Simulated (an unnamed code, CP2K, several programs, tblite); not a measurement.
Energy against volume for MgTe (h-MgO type), at fixed shape and fractional coordinates, computed by several methods (PBE and r2SCAN, where shown, with plane waves in the unnamed code); the cell shown is that of r2SCAN. With free coordinates or axes held, a curve is too stiff, and on another method's shape its minimum isn't the method's own volume. It is hexagonal, P6_3/mmc (No. 194); a = 4.868 Å, c = 6.203 Å in the conventional setting, 31.82 Å³ an atom. Mg has 5 Te at 2.81–3.10 Å; Te has 5 Mg at 2.81–3.10 Å. The cell comes from a prototype generator: it can be a known phase or a hypothetical one. Spin polarisation is off. Energies count from each curve's lowest point; fits are third-order Birch-Murnaghan.

```xyz
4
Lattice="4.8676 0.0000 0.0000 -2.4338 4.2155 0.0000 0.0000 0.0000 6.2027" Properties=species:S:1:pos:R:3 pbc="T T T"
Mg    0.0000    2.8103    1.5507
Mg    2.4338    1.4052    4.6520
Te    2.4338    1.4052    1.5507
Te    0.0000    2.8103    4.6520
```

Question: PBE, on the shape of its own relaxed cell, gives
```csv
V (Å³/atom),E (meV/atom)
30.432,14.76
31.403,3.50
32.374,0.00
33.345,3.13
34.317,11.95
```
What equilibrium volume and bulk modulus follow?

Answer: V₀ = 32.38 Å³ an atom and B₀ = 36 GPa.

light PBE (260 eV, its own mesh), on the shape of the cell shown:

| V (Å³/atom) | E (meV/atom) |
| --- | --- |
| 29.273 | 39.91 |
| 30.546 | 21.01 |
| 31.818 | 16.53 |
| 33.091 | 0.00 |
| 34.364 | 24.40 |
| 35.637 | 33.45 |

The points scatter about a smooth fit, as a low cutoff and a light mesh can make them, so no fit is quoted.

GFN1-xTB (tblite), on the shape of the cell shown, as a cluster of 32 atoms at the zone centre:
```
V (Å³/atom)  E (meV/atom)
     28.000          4.27
     29.909          0.00
     31.818         29.45
     33.727         81.82
     35.637        149.82
```
This method gives a far smaller gap than DFT, or none.
V₀ = 29.13 Å³ an atom and B₀ = 50 GPa.

PBE/SZV (CP2K), on the shape of the cell shown:
```
V (Å³/atom)  E (meV/atom)
     28.000        193.69
     29.909         94.09
     31.818         56.90
     33.727         26.63
     35.637          0.00
```
The lowest point is an end point, so the minimum isn't bracketed.

r2SCAN, on the shape of its own relaxed cell:

| V (Å³/atom) | E (meV/atom) |
| --- | --- |
| 29.909 | 15.73 |
| 30.864 | 3.71 |
| 31.818 | 0.00 |
| 32.773 | 3.41 |
| 33.727 | 12.93 |

V₀ = 31.81 Å³ an atom and B₀ = 40 GPa.

Spin-orbit coupling is left out, which matters wherever the heavy atoms make up the band edges.

Wall time of the runs, where recorded: PBE single point in the unnamed code (11 runs, 4 atoms), 0.52 to 2.9 s each on 2 threads; r2SCAN single point in the unnamed code (5 runs, 4 atoms), 5.5 to 6.3 s each on 2 threads. They ran on Arm Neoverse V1. Each time covers all that its run computed. The hosts were shared, and the unnamed code was a development build.
